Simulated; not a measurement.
Relaxing LiPt₂

Level of theory: DFT PBE, scalar-relativistic, plane waves, PAW. Cutoff 420 eV, Γ-centred k mesh, Gaussian smearing, no spin polarisation in the final step.

The start puts LiPt₂ on the MoSi2 (C11b) structure type (I4/mmm, No. 139), with Li in place of Mo, Pt in place of Si, at a guessed volume.

```yaml
crystal:
  lattice:
    - [-1.76491, 1.76491, 4.32954]
    - [1.76491, -1.76491, 4.32954]
    - [1.76491, 1.76491, -4.32954]
  atoms:
    - { symbol: Li, position: [0.00000, 0.00000, 0.00000] }
    - { symbol: Pt, position: [0.66500, 0.66500, 0.00000] }
    - { symbol: Pt, position: [0.33500, 0.33500, 0.00000] }
```

Steps on the 6×6×6 mesh (3 atoms). 6 of 6 steps are shown, and the free energy counts from the last. Trial steps that were taken back and renewals of the plane-wave basis can be among the rows.

```csv
step,ΔF (meV/atom),V (Å³/atom),P (GPa),largest force component (eV/Å)
1,207.9,17.98,-16.72,0.448
2,23.7,15.73,-6.81,0.102
3,4.8,14.43,4.21,0.255
4,-0.7,14.83,-0.16,0.013
5,-1.0,14.81,-0.11,0.031
6,0.0,14.81,-0.10,0.031
```

Steps on the 20×20×20 mesh (3 atoms). 11 of 26 steps are shown, and the free energy counts from the last.

| step | ΔF (meV/atom) | V (Å³/atom) | P (GPa) | largest force component (eV/Å) |
| --- | --- | --- | --- | --- |
| 1 | 128.0 | 14.81 | -0.22 | 0.025 |
| 3 | 126.6 | 14.70 | 0.07 | 0.078 |
| 6 | 81.0 | 13.75 | 0.53 | 0.385 |
| 8 | 83.1 | 13.06 | 4.38 | 0.795 |
| 10 | 55.7 | 13.54 | -0.11 | 0.006 |
| 12 | 43.4 | 13.54 | 1.58 | 0.040 |
| 15 | 18.7 | 13.93 | 0.22 | 0.040 |
| 17 | 9.9 | 14.28 | -0.38 | 0.040 |
| 21 | 4.1 | 14.26 | 0.80 | 0.005 |
| 24 | 0.1 | 14.58 | -0.05 | 0.000 |
| 26 | 0.0 | 14.58 | 0.00 | 0.002 |

A final relaxation ran on a 20×20×20 mesh. The relaxed crystal, I4/mmm (No. 139):

```cif
data_structure
_symmetry_space_group_name_H-M 'I4/mmm'
_symmetry_Int_Tables_number 139
_cell_length_a 2.7179
_cell_length_b 2.7179
_cell_length_c 11.8405
_cell_angle_alpha 90.000
_cell_angle_beta 90.000
_cell_angle_gamma 90.000
_cell_volume 87.46
loop_
_atom_site_label
_atom_site_type_symbol
_atom_site_symmetry_multiplicity
_atom_site_Wyckoff_symbol
_atom_site_fract_x
_atom_site_fract_y
_atom_site_fract_z
_atom_site_occupancy
Li1 Li 2 a 0.00000 0.00000 0.00000 1
Pt1 Pt 4 e 0.50000 0.50000 0.16204 1
```

For LiPt₂, the volume per atom is 14.58 Å³. The density is 15.08 g/cm³, the energy over the elements is -0.30 eV/atom and the gap on the 20×20×20 mesh is 0 eV (a metal).

The zero of energy is the elements' standard structures at the same level; no fitted shifts are applied.

The final run used a 20×20×20 mesh on its 3-atom cell and 0.10 eV smearing. For metals, differences of a few meV/atom aren't resolved. Spin–orbit coupling is left out.

A structure relaxed within its symmetry needn't be a true minimum.

Cost: 3 runs of about 17 core-minutes in all, on Arm Neoverse V1 (shared hosts).